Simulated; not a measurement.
HfGe:

```
CELL_PARAMETERS angstrom
3.59577 0.00000 0.00000
0.00000 3.59577 0.00000
0.00000 0.00000 3.59577
ATOMIC_POSITIONS crystal
Hf 0.00000 0.00000 0.00000
Ge 0.50000 0.50000 0.50000
```

The cell was built by a generator and needn't be a form met in nature.

* Program: an electronic-structure code
* Task: relaxation of cell and atoms
* Functional: HSE03
* Potentials or basis: built-in PAW
* Cutoff: 420 eV (not typed: the program's choice for these potentials)
* k mesh: 4 × 4 × 4
* Occupations: fermi-dirac, width 0.05 eV
* Spin: no spin polarisation

At the start: volume 23.25 Å³/atom.

Q: Where does the relaxation end?

A: It ends after 6 steps and the volume is 19.03 Å³/atom (-18.1 %); space group Pm-3m (No. 221, to 0.05 Å).

Step by step:
```tsv
step	energy change (eV)	largest force (eV/Å)	volume (Å³)
1	0.0000	0.0000	46.49
2	-0.4724	0.0000	40.02
3	-0.5030	0.0000	37.36
4	-0.5077	0.0000	38.11
5	-0.5077	0.0000	38.07
6	-0.5054	0.0000	38.07
```

Final structure:
```
Hf Ge
1.0
     3.36402    0.00000    0.00000
     0.00000    3.36402    0.00000
     0.00000    0.00000    3.36402
Hf Ge
1 1
Cartesian
  0.0000 0.0000 0.0000
  1.6820 1.6820 1.6820
```

Caveat: the k mesh is coarse (spacing up to 0.44 Å⁻¹), so the values aren't converged, least of all with exact exchange; the volume moved by over 15 %; the plane-wave basis is chosen anew once the cell has moved, so the energies of steps on either side of that aren't comparable; the PAW data sets come from PBE, with cores solved anew for the run's functional, which leaves a small shift of forces and pressure.

Timing: the HSE03 cell relaxation behind this (2 atoms in its input) took 65 s (wall time) on one NVIDIA H100 GPU, with 2 threads of AMD EPYC 7R13 (Zen 3). The host was shared, so the time is rough. The program was a development build.
